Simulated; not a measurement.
Put Zr₄Cl in P-3m1 (No. 164): Zr on 2d and 2d; Cl on 1a. The guess for Zr₄Cl was proposed by analogy with related compounds.

Computed with an electronic-structure code, DFT PBE, scalar-relativistic, plane waves, PAW. Cutoff 420 eV, Γ-centred mesh, Gaussian smearing, no spin polarisation.

The zero of energy is the elements' standard structures at the same level (Cl₂ as a molecule); no fitted shifts are applied.

**Question.** Predict the relaxed structure.

**Answer.**

Space group P-3m1 (No. 164). a = 3.255 Å, b = 3.255 Å, c = 11.981 Å, α = 90.00°, β = 90.00°, γ = 120.00°
| atom | site | symmetry | x | y | z |
| --- | --- | --- | --- | --- | --- |
| Zr | 2d | 3m. | 0.6667 | 0.3333 | 0.8175 |
| Zr | 2d | 3m. | 0.6667 | 0.3333 | 0.3935 |
| Cl | 1a | -3m. | 0.0000 | 0.0000 | 0.0000 |

Zr on its first site is surrounded by 3 Cl at 2.88 Å and 9 Zr at 3.15–3.25 Å; around Zr on its second site lie 12 Zr at 3.15–3.25 Å; Cl has 6 Zr at 2.88 Å and 6 Cl at 3.25 Å. Another local minimum with the same sites may exist.

**Question.** And its energy and gap?

**Answer.** The energy over the elements is −0.29 eV/atom and the gap on the 12×12×4 mesh of the 5-atom cell is 0 eV (a metal).

The last run used Gaussian smearing of 0.10 eV. A structure relaxed within its symmetry needn't be a true minimum. Another cell of the same search, in P-3m1, lies 194 meV/atom lower, so this cell isn't the stable form at this level.

Wall-clock times, where recorded: PBE single point (5 atoms), 11 s; PBE cell relaxation (3 runs, 5 to 10 atoms), 19 s to 2.9 min each. They ran on one thread of Intel Xeon 6975P-C (Granite Rapids). The times give a sense of scale, and aren't a controlled comparison. The hosts were shared with other jobs. The program was a development build.
